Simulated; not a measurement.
input.yaml

```yaml
crystal:
  lattice:
    - [-2.809879114, 2.809879114, 1.5341939962]
    - [2.809879114, -2.809879114, 1.5341939962]
    - [2.809879114, 2.809879114, -1.5341939962]
  atoms:
    - { symbol: Hg, position: [0.0, 0.0, 0.0] }
    - { symbol: Hg, position: [0.75, 0.25, 0.5] }
hamiltonian:
  xc: pbe
  pseudopotentials:
    kind: paw
    paw:
      Hg: "pseudopotentials/Hg.paw"
basis:
  ecutwfc: 420
  fft_grid_basis: typed
kpoints:
  mp_grid: { grid: [12, 12, 8], shift: [0, 0, 0] }
magnetization:
  spin_polarized: false
scf:
  occupations: { method: fermi_dirac, width: 0.1 }
relax:
  max_steps: 60
  f_tol: 0.01
  cell: {}
```

Output

```
Warning: crystal.symmetry: narrowed to the stabiliser of the k-point mesh — unitary ops 16 → 4; excluded 12 operations that carry a point of the 12×12×8 mesh (shift [0, 0, 0]) off the mesh (the run samples exactly the mesh kpoints.mp_grid names, as under crystal.symmetry.detect: false, and its converged state has the mesh's symmetry, not the crystal's; ε∞, the Born charges and the force constants of a linear response (`dielectric:` by the response, `phonons.method: dfpt`) are averaged over those of the crystal's operations that the state keeps within a tolerance, where `mesh_tensors`, `unaveraged_element` or `gamma_mean_max_change_ev_ang2` stands beside them; a row that `dielectric.field_direction` solves alone is averaged likewise, with nothing beside; a Γ-centred mesh of equal divisions is mapped onto itself by every operation and keeps the whole group, as does a half-shifted one under kpoints.further_shifts: images)
Engine: dft, x86_64-unknown-linux-gnu
Pseudopotentials: kind: paw
Pseudopotential: Hg, paw, valence charge 20, recommended cutoff 420 eV (normal) 
Functional definition: PBE
  parameter kappa = 0.804
  parameter beta = 0.06672455060314922
  exchange = pbe_x(kappa = kappa, mu = beta*pi^2/3)
  correlation = pbe_c(beta = beta)
Crystal: 2 atoms, lattice volume = 48.452 Å³
Basis set: ecut = 420 eV, 925 PW (Γ), exchange–correlation on 60×60×60 points (8 copies of the dense FFT grid, shifted against one another)
Bands: 24, of which v1, the nominal top of the filled ones, is band 20 counted from 1 (19 counted from 0)
Symmetry: 4 space group operations
k-points: 320 of 1152
Non-local potential: Hg, projectors of the file, l = 0: 3, l = 1: 2, l = 2: 2, l = 3: 1
PAW form: soft (Blöchl's): semilocal exchange-correlation on the pseudo side does not see the compensation charge
PAW one-centre angular grid: Hg, 590 points (default); XC on 64 Gauss nodes
Initial density: superposition of atomic densities (neutral atoms: chi_scale 0, normalization atom), corrected by the library's trained network
Initial wavefunctions: pseudopotential atomic-orbital guess
Functional: x = pbe(κ = 0.804, μ = 0.2195149727645171), c = pbe(β = 0.06672455060314922)
SCF iter   1: F=—  HF=-27626.763429 eV  |F-HF|=—  |Δ(HF+E_count)|=         —  Δρ=1.14e-3  dr2=6.62e-4  ethr=1.77e-3  ⟨swp⟩=5.7  Hψ=29809  notcnv=0
SCF iter   2: F=—  HF=-27626.764810 eV  |F-HF|=—  |Δ(HF+E_count)|=   1.38e-3  Δρ=7.01e-4  dr2=2.65e-4  ethr=1.65e-6  ⟨swp⟩=3.1  Hψ=18427  notcnv=0
SCF iter   3: F=—  HF=-27626.764866 eV  |F-HF|=—  |Δ(HF+E_count)|=   5.62e-5  Δρ=1.98e-4  dr2=2.28e-5  ethr=6.62e-7  ⟨swp⟩=2.0  Hψ=11454  notcnv=0
SCF iter   4: F=—  HF=-27626.764874 eV  |F-HF|=—  |Δ(HF+E_count)|=   7.71e-6  Δρ=5.17e-5  dr2=1.38e-6  ethr=5.70e-8  ⟨swp⟩=2.6  Hψ=10999  notcnv=0
iter 5 did not close the SCF: its close was put off for the readings that it lacked (scf_convergence_deferred on its scf_iter line)
SCF iter   5: F=-27626.764875 eV  HF=-27626.764875 eV  |F-HF|=2.04e-8  |Δ(HF+E_count)|=   1.12e-6  Δρ=1.36e-5  dr2=6.82e-8  ethr=3.46e-9  ⟨swp⟩=2.0  Hψ=11542  notcnv=0
SCF iter   6: F=-27626.764875 eV  HF=-27626.764875 eV  |F-HF|=1.33e-9  |Δ(HF+E_count)|=   3.77e-8  Δρ=3.59e-6  dr2=5.42e-9  ethr=1.71e-10  ⟨swp⟩=2.0  Hψ=27050  notcnv=0
SCF 1 converged in 6 iterations: F = -27626.764875 eV  dr2 = 5.42e-9
relax step   1: F+E_penalty+E_count = -27626.76487488 eV  Δ(F+E_penalty+E_count) = +0.000e0 eV  max|allowed force component| = 1.348e-3 eV/Å  Δτ_max = 0.0000 Å  P = +6.079 GPa  Ω = 48.452 Å³  (6 SCF iters, dr2 threshold 1.00e-7 eV, accepted)
...
iter 1 solved again at ethr=7.51e-9 eV; its pass at ethr=3.10e-3 eV (dr2=3.00e-6 eV) is discarded
SCF iter   1: F=—  HF=-27626.902637 eV  |F-HF|=—  |Δ(HF+E_count)|=         —  Δρ=3.29e-4  dr2=2.23e-6  ethr=7.51e-9  ⟨swp⟩=4.0  Hψ=50994  notcnv=0
SCF iter   2: F=—  HF=-27626.903327 eV  |F-HF|=—  |Δ(HF+E_count)|=   6.90e-4  Δρ=1.68e-4  dr2=5.83e-7  ethr=5.58e-9  ⟨swp⟩=2.0  Hψ=10692  notcnv=0
SCF iter   3: F=—  HF=-27626.903565 eV  |F-HF|=—  |Δ(HF+E_count)|=   2.38e-4  Δρ=4.36e-6  dr2=2.28e-9  ethr=1.46e-9  ⟨swp⟩=2.0  Hψ=11537  notcnv=0
SCF iter   4: F=—  HF=-27626.903565 eV  |F-HF|=—  |Δ(HF+E_count)|=   6.57e-8  Δρ=1.18e-6  dr2=4.73e-10  ethr=5.70e-12  ⟨swp⟩=2.0  Hψ=13489  notcnv=0
SCF iter   5: F=—  HF=-27626.903565 eV  |F-HF|=—  |Δ(HF+E_count)|=  8.00e-10  Δρ=3.04e-7  dr2=8.69e-11  ethr=1.18e-12  ⟨swp⟩=2.8  Hψ=11479  notcnv=0
SCF iter   6: F=—  HF=-27626.903565 eV  |F-HF|=—  |Δ(HF+E_count)|=  5.82e-11  Δρ=1.59e-7  dr2=2.52e-11  ethr=1.00e-12  ⟨swp⟩=5.2  Hψ=32277  notcnv=0
SCF iter   7: F=-27626.903565 eV  HF=-27626.903565 eV  |F-HF|=1.46e-11  |Δ(HF+E_count)|=  7.28e-12  Δρ=2.75e-8  dr2=7.01e-13  ethr=1.00e-12  ⟨swp⟩=5.1  Hψ=30594  notcnv=0
SCF 18 converged in 7 iterations: F = -27626.903565 eV  dr2 = 7.01e-13
relax step  18: F+E_penalty+E_count = -27626.90356514 eV  Δ(F+E_penalty+E_count) = +7.591e-5 eV  max|allowed force component| = 1.801e-3 eV/Å  Δτ_max = 0.0000 Å  P = +0.007 GPa  Ω = 57.993 Å³  stress off target by 2.98e-2 GPa  SCF on the basis re-selected at this cell (its energy is not comparable with the rows above)  (7 SCF iters)
basis re-selected at this cell: Δ(F+E_penalty+E_count) = +7.591e-5 eV, ΔP = -0.005 GPa vs the last step (what re-selecting the basis moved, of the pressure what is left beyond the Pulay correction that the steps carried, after the strain that the cell walked since its last selection, with what the two solves' SCF thresholds leave and, on support functions, any second-order correction that the steps lacked; it is no measure of the basis error at this ecutwfc). The dense FFT grid was sized anew with the basis: this SCF ran on 30×30×30 points, the steps before it on 32×32×30, so part of this shift can come from that change (see relax.cell in the input reference). This SCF's stress stands 2.98e-2 GPa from its target on what of the cell is left free (relax.cell.stress_tol is 5.00e-2 GPa) and its largest allowed force component is 1.80e-3 eV/Å (relax.f_tol is 1.00e-2 eV/Å): within both
SCF converged after 7 iterations
Free energy (F): -27626.903565 eV
Harris-Foulkes:  -27626.903565 eV  (|F-HF|=1.46e-11)
Internal energy: -27626.885661 eV  (E = F + TS)
E sigma→0 (E₀):  -27626.894613 eV
Entropy (-TS):   -0.017904 eV (-8.952 meV/atom)
Fermi energy:    11.324709 eV
--- Per-component energies (eV) ---
  E_band       = -906.925328
  E_kinetic    = 1208.646072
  E_local      = -5730.798693  (includes V_loc(G=0)·N_el)
  E_nonlocal   = 144.967552
  E_hartree    = 2440.722895
  E_xc         = -440.710970
  E_vxc        = -524.199777  (∫ρ·V_xc dr)
  E_paw        = -19890.465786  (= ΣΔE_a)
  E_vpaw       = -886.988133  (= ΣTr[D̂ρ^β])
  E_aug_tail   = 0.001861  (compensation charges beyond the density's cutoff)
  E_ewald      = -5359.248591
  E_smearing   = -0.017904  (= −TS)
  E_closure    = -0.000000  (closes the sum)
  Σ components = -27626.903565   (vs F -27626.903565, Δ=0.00e0)
--- Forces (eV/Å), atoms counted from 1 ---
  atom   1  Hg     0.00180126    -0.00180126     0.00000000
  atom   2  Hg    -0.00180126     0.00180126    -0.00000000
  max |Σ_I F_I| component: 0.00e0 eV/Å
--- Stress (GPa, compression-positive) ---
        0.009320       0.018182       0.005583
        0.018182       0.009320       0.005583
        0.005583       0.005583       0.002254
  P = ⅓ Tr σ = 0.0070 GPa (0.070 kbar)
--- Relaxed structure (16 steps of the walk, 16 accepted, 2 SCFs on fresh bases) ---
  F+E_penalty+E_count = -27626.90356514 eV   max|allowed force component| = 1.801e-3 eV/Å   (the final SCF, on the basis selected at the relaxed cell)
  cell:  # Å, volume = 57.9929 Å³
    - [-2.8306161424900207, 3.0140008167736427, 1.6165851402943174]
    - [3.0140008167736427, -2.8306161424900207, 1.6165851402943174]
    - [2.996310683772329, 2.996310683772329, -1.2807157734648638]
  atoms:
    - { symbol: Hg, position: [0.006518230370357045, -0.006518230370357045, 0.0] }
    - { symbol: Hg, position: [0.743481769629643, 0.2565182303703571, 0.5000000000000001] }
```

Launched by

```sh
dft run input.yaml --threads 1 --pin off --max-ram 3584MiB --backend cpu --events-out ev --progress --plain --runs-dir out
```

On 1 thread of Intel(R) Xeon(R) Platinum 8259CL CPU @ 2.50GHz (Skylake/Cascade Lake) (shared host) this took about 400 s of wall time and 400 s of CPU time.
